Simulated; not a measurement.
# The perfect (4,0) C nanotube

What gap, if any, does the (4,0) C nanotube have, and how does it change with the functional and under strain?

Calculated with an electronic-structure code; DFT PBE, plane waves, PAW; relaxation of a wire's period, in the first sound run; inputs show where later runs differ.

## Step 1: Starting point

The cell holds 16 atoms: 16 C. Cell: a = 9.932 Å, b = 9.932 Å, c = 4.260 Å, α = 90.0°, β = 90.0°, γ = 90.0°. Vacuum lies along a and b. The structure's axis is c.

## Step 2: The relaxed wire

Band widths follow the bond lengths, so the wire is relaxed first. The atoms and the third cell vector are free; the box across stays fixed as vacuum. A Fermi-Dirac smearing is set since the result may be a metal. The pressure printed is a third of the stress's trace over the whole box, vacuum included; only the stress along the axis is relaxed.

Contents of input.yaml:

```yaml
crystal:
  lattice:
    - [9.932, 0.0, 0.0]
    - [0.0, 9.932, 0.0]
    - [0.0, 0.0, 4.26]
  atoms:
    - { symbol: C, position: [0.342327829, 0.499977252, 0.0] }
    - { symbol: C, position: [0.499977252, 0.657626674, 0.0] }
    - { symbol: C, position: [0.499977252, 0.342327829, 0.0] }
    - { symbol: C, position: [0.657626674, 0.499977252, 0.0] }
    - { symbol: C, position: [0.342327829, 0.499977252, 0.333333333] }
    - { symbol: C, position: [0.499977252, 0.657626674, 0.333333333] }
    - { symbol: C, position: [0.499977252, 0.342327829, 0.333333333] }
    - { symbol: C, position: [0.657626674, 0.499977252, 0.333333333] }
    - { symbol: C, position: [0.388502276, 0.611452227, 0.5] }
    - { symbol: C, position: [0.388502276, 0.388502276, 0.5] }
    - { symbol: C, position: [0.611452227, 0.611452227, 0.5] }
    - { symbol: C, position: [0.611452227, 0.388502276, 0.5] }
    - { symbol: C, position: [0.388502276, 0.611452227, 0.833333333] }
    - { symbol: C, position: [0.388502276, 0.388502276, 0.833333333] }
    - { symbol: C, position: [0.611452227, 0.611452227, 0.833333333] }
    - { symbol: C, position: [0.611452227, 0.388502276, 0.833333333] }
kpoints:
  mp_grid: { grid: [1, 1, 19] }
scf:
  occupations: { method: fermi_dirac, width: 0.05 }
hamiltonian:
  xc: pbe
relax:
  cell: { fix: [a, b, alpha, beta, gamma] }
  max_steps: 60
```

Launch:

```
$ dft run input.yaml --threads 8 --pin off --max-ram 16384MiB --backend cpu --events-out ev --progress --plain --runs-dir out
```

Numbers of over 12 decimals in the logs are rounded to 6 here.

Log:

```text
Engine: dft, x86_64-unknown-linux-gnu
Pseudopotentials: kind: paw
Pseudopotential: C, paw, valence charge 4, recommended cutoff 420 eV (normal), C.paw
Functional definition: PBE
  parameter kappa = 0.804
  parameter beta = 0.066725
  exchange = pbe_x(kappa = kappa, mu = beta*pi^2/3)
  correlation = pbe_c(beta = beta)
Crystal: 16 atoms, lattice volume = 420.226 Å³
Basis set: ecut = 420 eV, 8195 PW (Γ), exchange–correlation on 144×144×60 points (8 copies of the dense FFT grid, shifted against one another)
Bands: 48, of which v1, the nominal top of the filled ones, is band 32 counted from 1 (31 counted from 0)
Symmetry: 16 space group operations
Space group: P4/mmm (ITA 123), of the structure as read, at distance tolerance 7.5e-5 Å
k-points: 10 of 19
Non-local potential: C, projectors of the file, l = 0: 2, l = 1: 2, l = 2: 1
PAW form: soft (Blöchl's): semilocal exchange-correlation on the pseudo side does not see the compensation charge
PAW one-centre angular grid: C, 110 points (default); XC on 64 Gauss nodes
Initial density: superposition of atomic densities (neutral atoms: chi_scale 0, normalization atom), corrected by the library's trained network
Initial wavefunctions: pseudopotential atomic-orbital guess
Functional: x = pbe(κ = 0.804, μ = 0.219515), c = pbe(β = 0.066725)
SCF iter   1: F=—  HF=-4000.759179 eV  |F-HF|=—  |Δ(HF+E_count)|=         —  Δρ=7.08e-3  dr2=1.08e-1  ethr=1.77e-3  ⟨swp⟩=12.1  Hψ=3260  notcnv=0  defer=55
preconditioner: auto → LDOS  [metal: Δε(μ)=0.043 eV  Ē_g=14.052 eV  σ=0.050 eV  W_gap=0.21  n_scr=54 (ndim 8)  ℏωp=14.5 eV  f_vac=0.637  D(μ)=8.24/eV (n_scr^D=42)  β→1.0]
SCF iter   2: F=—  HF=-4000.778898 eV  |F-HF|=—  |Δ(HF+E_count)|=   1.97e-2  Δρ=1.54e-3  dr2=7.97e-3  ethr=1.68e-4  ⟨swp⟩=3.9  Hψ=994  notcnv=0  defer=86
SCF iter   3: F=—  HF=-4000.781799 eV  |F-HF|=—  |Δ(HF+E_count)|=   2.90e-3  Δρ=4.31e-4  dr2=7.21e-4  ethr=1.25e-5  ⟨swp⟩=2.4  Hψ=808  notcnv=0  defer=86
SCF iter   4: F=—  HF=-4000.782225 eV  |F-HF|=—  |Δ(HF+E_count)|=   4.26e-4  Δρ=1.54e-4  dr2=1.09e-4  ethr=1.13e-6  ⟨swp⟩=2.1  Hψ=762  notcnv=0  defer=86
SCF iter   5: F=—  HF=-4000.782322 eV  |F-HF|=—  |Δ(HF+E_count)|=   9.67e-5  Δρ=4.37e-5  dr2=5.09e-6  ethr=1.71e-7  ⟨swp⟩=2.1  Hψ=729  notcnv=0  defer=86
SCF iter   6: F=—  HF=-4000.782473 eV  |F-HF|=—  |Δ(HF+E_count)|=   1.51e-4  Δρ=9.17e-6  dr2=3.35e-7  ethr=7.95e-9  ⟨swp⟩=2.3  Hψ=827  notcnv=0  defer=86
SCF iter   7: F=-4000.782475 eV  HF=-4000.782474 eV  |F-HF|=1.08e-7  |Δ(HF+E_count)|=   1.02e-6  Δρ=2.31e-6  dr2=2.18e-8  ethr=1.56e-10  ⟨swp⟩=5.0  Hψ=1743  notcnv=0
SCF 1 converged in 7 iterations: F = -4000.782475 eV  dr2 = 2.18e-8
  greatest PAW one-centre occupation: 0.684 electrons in one spin orbital (limit 2), on the C atom at site 15 (counted from 0), in its partial waves of l = 0
relax step   1: F+E_penalty+E_count = -4000.78247460 eV  Δ(F+E_penalty+E_count) = +0.000e0 eV  max|allowed force component| = 2.360e0 eV/Å  Δτ_max = 0.0000 Å  P = +8.733 GPa  Ω = 420.226 Å³  fix = [a, b, alpha, beta, gamma]  reactions: a +11.211, b +11.211 GPa  (7 SCF iters, dr2 threshold 1.00e-7 eV, accepted)
Crystal: 16 atoms, lattice volume = 419.466 Å³
Basis set: ecut = 420 eV, 8187 PW (Γ), exchange–correlation on 144×144×60 points (8 copies of the dense FFT grid, shifted against one another)
Initial density: handed on by an earlier stage of this run
Initial wavefunctions: those handed on with the density
iter 1 solved again at ethr=1.33e-3 eV; its pass at ethr=3.10e-3 eV (dr2=8.49e-1 eV) is discarded
SCF iter   1: F=—  HF=-4002.717917 eV  |F-HF|=—  |Δ(HF+E_count)|=         —  Δρ=1.41e-2  dr2=7.98e-1  ethr=1.33e-3  ⟨swp⟩=2.8  Hψ=2093  notcnv=0
preconditioner: auto → LDOS  [insulator: Δε(μ)=0.211 eV  Ē_g=13.456 eV  σ=0.050 eV  W_gap=0.60  n_scr=54 (ndim 8)  ℏωp=14.5 eV  f_vac=0.624  D(μ)=5.19/eV (n_scr^D=22)  ε∞_Penn≈2.2  β→1.0]
SCF iter   2: F=—  HF=-4002.560995 eV  |F-HF|=—  |Δ(HF+E_count)|=   1.57e-1  Δρ=7.42e-3  dr2=3.25e-1  ethr=1.25e-3  ⟨swp⟩=3.7  Hψ=1244  notcnv=0  defer=8
SCF iter   3: F=—  HF=-4002.484200 eV  |F-HF|=—  |Δ(HF+E_count)|=   7.68e-2  Δρ=1.12e-3  dr2=3.90e-3  ethr=5.08e-4  ⟨swp⟩=3.1  Hψ=850  notcnv=0  defer=53
SCF iter   4: F=—  HF=-4002.485170 eV  |F-HF|=—  |Δ(HF+E_count)|=   9.70e-4  Δρ=2.49e-4  dr2=2.37e-4  ethr=6.09e-6  ⟨swp⟩=2.0  Hψ=811  notcnv=0  defer=71
SCF iter   5: F=—  HF=-4002.485422 eV  |F-HF|=—  |Δ(HF+E_count)|=   2.51e-4  Δρ=7.40e-5  dr2=3.38e-5  ethr=3.70e-7  ⟨swp⟩=2.0  Hψ=806  notcnv=0  defer=71
SCF iter   6: F=—  HF=-4002.485422 eV  |F-HF|=—  |Δ(HF+E_count)|=   6.77e-7  Δρ=1.51e-5  dr2=1.81e-6  ethr=5.28e-8  ⟨swp⟩=2.0  Hψ=697  notcnv=0  defer=71
SCF iter   7: F=-4002.485423 eV  HF=-4002.485423 eV  |F-HF|=1.80e-7  |Δ(HF+E_count)|=   4.29e-7  Δρ=4.61e-6  dr2=7.20e-8  ethr=2.50e-9  ⟨swp⟩=5.0  Hψ=1605  notcnv=0
SCF 2 converged in 7 iterations: F = -4002.485423 eV  dr2 = 7.20e-8
  greatest PAW one-centre occupation: 0.672 electrons in one spin orbital (limit 2), on the C atom at site 13 (counted from 0), in its partial waves of l = 0
relax step   2: F+E_penalty+E_count = -4002.48542280 eV  Δ(F+E_penalty+E_count) = -1.703e0 eV  max|allowed force component| = 1.492e0 eV/Å  Δτ_max = 0.0628 Å  P = +3.198 GPa  Ω = 419.466 Å³  energy of the carried Pulay correction = +8.605e-4 eV  fix = [a, b, alpha, beta, gamma]  reactions: a +5.514, b +5.514 GPa  (7 SCF iters, dr2 threshold 1.60e-6 eV, accepted)
Crystal: 16 atoms, lattice volume = 412.635 Å³
Basis set: ecut = 420 eV, 8033 PW (Γ), exchange–correlation on 144×144×60 points (8 copies of the dense FFT grid, shifted against one another)
iter 1 solved again at ethr=1.34e-3 eV; its pass at ethr=3.10e-3 eV (dr2=8.55e-1 eV) is discarded
SCF iter   1: F=—  HF=-4003.385737 eV  |F-HF|=—  |Δ(HF+E_count)|=         —  Δρ=1.59e-2  dr2=8.43e-1  ethr=1.34e-3  ⟨swp⟩=3.1  Hψ=2373  notcnv=0  defer=3
preconditioner: auto → LDOS  [metal: Δε(μ)=0.004 eV  Ē_g=13.318 eV  σ=0.050 eV  W_gap=0.02  n_scr=54 (ndim 8)  ℏωp=14.6 eV  f_vac=0.609  D(μ)=3.23/eV (n_scr^D=8)  β→1.0]
SCF iter   2: F=—  HF=-4003.269973 eV  |F-HF|=—  |Δ(HF+E_count)|=   1.16e-1  Δρ=8.13e-3  dr2=5.20e-1  ethr=1.32e-3  ⟨swp⟩=4.7  Hψ=1160  notcnv=0  defer=2
SCF iter   3: F=—  HF=-4003.111442 eV  |F-HF|=—  |Δ(HF+E_count)|=   1.59e-1  Δρ=9.70e-4  dr2=1.98e-3  ethr=8.13e-4  ⟨swp⟩=3.1  Hψ=879  notcnv=0  defer=38
SCF iter   4: F=—  HF=-4003.111055 eV  |F-HF|=—  |Δ(HF+E_count)|=   3.87e-4  Δρ=1.76e-4  dr2=7.17e-5  ethr=3.10e-6  ⟨swp⟩=2.5  Hψ=879  notcnv=0  defer=79
SCF iter   5: F=—  HF=-4003.111203 eV  |F-HF|=—  |Δ(HF+E_count)|=   1.48e-4  Δρ=3.69e-5  dr2=4.15e-6  ethr=1.12e-7  ⟨swp⟩=2.1  Hψ=699  notcnv=0  defer=79
SCF iter   6: F=-4003.111206 eV  HF=-4003.111206 eV  |F-HF|=7.63e-8  |Δ(HF+E_count)|=   3.35e-6  Δρ=1.06e-5  dr2=5.19e-7  ethr=2.50e-9  ⟨swp⟩=5.0  Hψ=1729  notcnv=0
SCF 3 converged in 6 iterations: F = -4003.111206 eV  dr2 = 5.19e-7
  greatest PAW one-centre occupation: 0.666 electrons in one spin orbital (limit 2), on the C atom at site 5 (counted from 0), in its partial waves of l = 0
relax step   3: F+E_penalty+E_count = -4003.11120624 eV  Δ(F+E_penalty+E_count) = -6.258e-1 eV  max|allowed force component| = 2.345e-1 eV/Å  Δτ_max = 0.0666 Å  P = +0.389 GPa  Ω = 412.635 Å³  energy of the carried Pulay correction = +8.665e-3 eV  fix = [a, b, alpha, beta, gamma]  reactions: a -0.403, b -0.403 GPa  (6 SCF iters, dr2 threshold 1.60e-6 eV, accepted)
[...]
relax step   4: F+E_penalty+E_count = -4003.13962149 eV  Δ(F+E_penalty+E_count) = -2.842e-2 eV  max|allowed force component| = 9.462e-2 eV/Å  Δτ_max = 0.0088 Å  P = -0.052 GPa  Ω = 415.832 Å³  energy of the carried Pulay correction = +4.997e-3 eV  fix = [a, b, alpha, beta, gamma]  reactions: a -0.029, b -0.029 GPa  (5 SCF iters, dr2 threshold 1.60e-6 eV, accepted)
[...]
relax step   5: F+E_penalty+E_count = -4003.14013822 eV  Δ(F+E_penalty+E_count) = -5.167e-4 eV  max|allowed force component| = 1.879e-2 eV/Å  Δτ_max = 0.0008 Å  P = -0.051 GPa  Ω = 415.953 Å³  energy of the carried Pulay correction = +4.858e-3 eV  fix = [a, b, alpha, beta, gamma]  reactions: a -0.039, b -0.039 GPa  (3 SCF iters, dr2 threshold 5.60e-7 eV, accepted)
[...]
relax step   6: F+E_penalty+E_count = -4003.14030283 eV  Δ(F+E_penalty+E_count) = -1.646e-4 eV  max|allowed force component| = 8.789e-3 eV/Å  Δτ_max = 0.0003 Å  P = +0.015 GPa  Ω = 415.825 Å³  energy of the carried Pulay correction = +5.005e-3 eV  fix = [a, b, alpha, beta, gamma]  reactions: a -0.016, b -0.016 GPa  (4 SCF iters, dr2 threshold 2.21e-8 eV, accepted)
[...]
relax step   7: F+E_penalty+E_count = -4003.14021502 eV  Δ(F+E_penalty+E_count) = +8.781e-5 eV  max|allowed force component| = 5.757e-4 eV/Å  Δτ_max = 0.0000 Å  P = -0.018 GPa  Ω = 415.919 Å³  energy of the carried Pulay correction = +4.897e-3 eV  fix = [a, b, alpha, beta, gamma]  reactions: a -0.021, b -0.021 GPa  (4 SCF iters, dr2 threshold 1.43e-8 eV, accepted)
Initial wavefunctions: pseudopotential atomic-orbital guess (no wavefunctions were taken with the density)
iter 1 solved again at ethr=6.71e-8 eV; its pass at ethr=3.10e-3 eV (dr2=4.29e-5 eV) is discarded
SCF iter   1: F=—  HF=-4003.135545 eV  |F-HF|=—  |Δ(HF+E_count)|=         —  Δρ=4.03e-5  dr2=8.51e-7  ethr=6.71e-8  ⟨swp⟩=8.7  Hψ=5483  notcnv=0  defer=4
preconditioner: auto → LDOS  [metal: Δε(μ)=0.048 eV  Ē_g=13.360 eV  σ=0.050 eV  W_gap=0.24  n_scr=54 (ndim 8)  ℏωp=14.6 eV  f_vac=0.614  D(μ)=3.06/eV (n_scr^D=8)  β→1.0]
SCF iter   2: F=—  HF=-4003.135671 eV  |F-HF|=—  |Δ(HF+E_count)|=   1.25e-4  Δρ=3.02e-6  dr2=1.76e-8  ethr=1.33e-9  ⟨swp⟩=2.2  Hψ=858  notcnv=0  defer=3
SCF iter   3: F=—  HF=-4003.135671 eV  |F-HF|=—  |Δ(HF+E_count)|=  1.15e-10  Δρ=5.11e-7  dr2=8.05e-10  ethr=2.75e-11  ⟨swp⟩=3.1  Hψ=980  notcnv=0  defer=3
SCF iter   4: F=-4003.135671 eV  HF=-4003.135671 eV  |F-HF|=4.55e-13  |Δ(HF+E_count)|=  2.32e-11  Δρ=1.03e-7  dr2=3.03e-11  ethr=1.00e-12  ⟨swp⟩=5.0  Hψ=1737  notcnv=0
SCF 8 converged in 4 iterations: F = -4003.135671 eV  dr2 = 3.03e-11
  greatest PAW one-centre occupation: 0.666 electrons in one spin orbital (limit 2), on the C atom at site 7 (counted from 0), in its partial waves of l = 0
relax step   8: F+E_penalty+E_count = -4003.13567051 eV  Δ(F+E_penalty+E_count) = +4.545e-3 eV  max|allowed force component| = 7.911e-4 eV/Å  Δτ_max = 0.0000 Å  P = -0.024 GPa  Ω = 415.919 Å³  fix = [a, b, alpha, beta, gamma]  reactions: a -0.014, b -0.014 GPa  stress off target by 4.50e-2 GPa on what of the cell is left free  SCF on the basis re-selected at this cell (its energy is not comparable with the rows above)  (4 SCF iters)
basis re-selected at this cell: Δ(F+E_penalty+E_count) = +4.545e-3 eV, ΔP = -0.006 GPa vs the last step (what re-selecting the basis moved, of the pressure what is left beyond the Pulay correction that the steps carried, after the strain that the cell walked since its last selection, with what the two solves' SCF thresholds leave and, on support functions, any second-order correction that the steps lacked; it is no m [...]
SCF converged after 4 iterations
Free energy (F): -4003.135671 eV
Harris-Foulkes:  -4003.135671 eV  (|F-HF|=4.55e-13)
Internal energy: -4003.113420 eV  (E = F + TS)
E sigma→0 (E₀):  -4003.124545 eV
Entropy (-TS):   -0.022251 eV (-1.391 meV/atom)
Fermi energy:    -1.685232 eV
--- Per-component energies (eV) ---
  E_band       = -619.658625
  E_kinetic    = 1442.455254
  E_local      = -12735.138537  (includes V_loc(G=0)·N_el)
  E_nonlocal   = 435.012881
  E_hartree    = 5644.022283
  E_xc         = -762.451309
  E_vxc        = -943.685889  (∫ρ·V_xc dr)
  E_paw        = -1587.503433  (= ΣΔE_a)
  E_vpaw       = -106.347229  (= ΣTr[D̂ρ^β])
  E_aug_tail   = 0.000119  (compensation charges beyond the density's cutoff)
  E_ewald      = 3560.489322
  E_smearing   = -0.022251  (= −TS)
  E_closure    = 0.000000  (closes the sum)
  Σ components = -4003.135671   (vs F -4003.135671, Δ=0.00e0)
--- Forces (eV/Å), atoms counted from 1 ---
  atom   1  C     -0.00019393     0.00000000     0.00079111
  atom   2  C      0.00000000     0.00019393     0.00079111
  atom   3  C     -0.00000000    -0.00019393     0.00079111
  atom   4  C      0.00019393     0.00000000     0.00079111
  atom   5  C     -0.00019393     0.00000000    -0.00079111
  atom   6  C      0.00000000     0.00019393    -0.00079111
  atom   7  C      0.00000000    -0.00019393    -0.00079111
  atom   8  C      0.00019393     0.00000000    -0.00079111
  atom   9  C      0.00008209    -0.00008209     0.00027900
  atom  10  C      0.00008209     0.00008209     0.00027900
  atom  11  C     -0.00008209    -0.00008209     0.00027900
  atom  12  C     -0.00008209     0.00008209     0.00027900
  atom  13  C      0.00008209    -0.00008209    -0.00027900
  atom  14  C      0.00008209     0.00008209    -0.00027900
  atom  15  C     -0.00008209    -0.00008209    -0.00027900
  atom  16  C     -0.00008209     0.00008209    -0.00027900
  max |Σ_I F_I| component: 2.17e-19 eV/Å
--- Stress (GPa, compression-positive) ---
       -0.014227       0.000000      -0.000000
        0.000000      -0.014227       0.000000
       -0.000000       0.000000      -0.045012
  P = ⅓ Tr σ = -0.0245 GPa (-0.245 kbar)
--- Relaxed structure (7 steps of the walk, 7 accepted, 1 SCFs on fresh bases) ---
  F+E_penalty+E_count = -4003.13567051 eV   max|allowed force component| = 7.911e-4 eV/Å   (the final SCF, on the basis selected at the relaxed cell)
  cell:  # Å, volume = 415.9193 Å³
    - [9.932, 0.0, 0.0]
    - [0.0, 9.932, 0.0]
    - [0.0, 0.0, 4.216340]
  atoms:
    - { symbol: C, position: [0.330193, 0.499977251625, 0.00206695] }
    - { symbol: C, position: [0.499977251625, 0.669762, 0.00206695] }
    - { symbol: C, position: [0.499977251625, 0.330193, 0.00206695] }
    - { symbol: C, position: [0.669762, 0.499977251625, 0.00206695] }
    - { symbol: C, position: [0.330193, 0.499977251625, 0.331266] }
    - { symbol: C, position: [0.499977251625, 0.669762, 0.331266] }
    - { symbol: C, position: [0.499977251625, 0.330193, 0.331266] }
    - { symbol: C, position: [0.669762, 0.499977251625, 0.331266] }
    - { symbol: C, position: [0.379906, 0.620048, 0.502108] }
    - { symbol: C, position: [0.379906, 0.379906, 0.502108] }
    - { symbol: C, position: [0.620048, 0.620048, 0.502108] }
    - { symbol: C, position: [0.620048, 0.379906, 0.502108] }
    - { symbol: C, position: [0.379906, 0.620048, 0.831226] }
    - { symbol: C, position: [0.379906, 0.379906, 0.831226] }
    - { symbol: C, position: [0.620048, 0.620048, 0.831226] }
    - { symbol: C, position: [0.620048, 0.379906, 0.831226] }
```

Run time: 9.9 s. Hardware: 8 threads of Intel Xeon 6975P-C (Granite Rapids), shared host; peak memory 1.3 GiB; 63 s of CPU time.

Step by step:

```
step  energy less that of the first step (eV)  largest force component (eV/Å)  pressure (GPa)  volume (Å³)
   1                                   0.0000                          2.3600            8.73       420.23
   2                                  -1.7029                          1.4922            3.20       419.47
   3                                  -2.3287                          0.2345            0.39       412.63
   4                                  -2.3571                          0.0946           -0.05       415.83
   5                                  -2.3577                          0.0188           -0.05       415.95
   6                                  -2.3578                          0.0088            0.01       415.82
   7                                  -2.3577                          0.0006           -0.02       415.92
  8*                                  -2.3532                          0.0008           -0.02       415.92
```

Relaxation steps marked * repeat the geometry before them on a plane-wave basis chosen anew for their cell, so energy and pressure can jump there.

Forces are held to the 16 operations that the run works with; a distortion that breaks them can't arise in this run.

```
cell as run  before  after  change
      c (Å)   4.260  4.216  -1.0 %
```

The atoms that moved most (Å, along periodic axes as changes of fractional coordinates times the final cell, across vacuum about the mean position):

```
atom      dx      dy      dz  length
 C11   0.085   0.085   0.009   0.121
 C15   0.085   0.085  -0.009   0.121
 C12   0.085  -0.085   0.009   0.121
 C16   0.085  -0.085  -0.009   0.121
  C9  -0.085   0.085   0.009   0.121
 C13  -0.085   0.085  -0.009   0.121
 C10  -0.085  -0.085   0.009   0.121
 C14  -0.085  -0.085  -0.009   0.121
```

This step gave:

| Item | Value |
| --- | --- |
| energy at zero smearing | -4003.1245 eV |
| cell length along the wire | 4.216 Å |

The cell's length comes to 4.216 Å with spin left out.

(Continued in part 2 of 4.)

[Logs are printed without paths, hosts, clocks, repeated set-up lines and the standing remarks that a program may print on its own settings, such as how far it seeks lower states.]

[Hosts, paths, dates, database ids (printed as entryN), source tags and the programs' standing remarks are cut or masked in the printed files.]
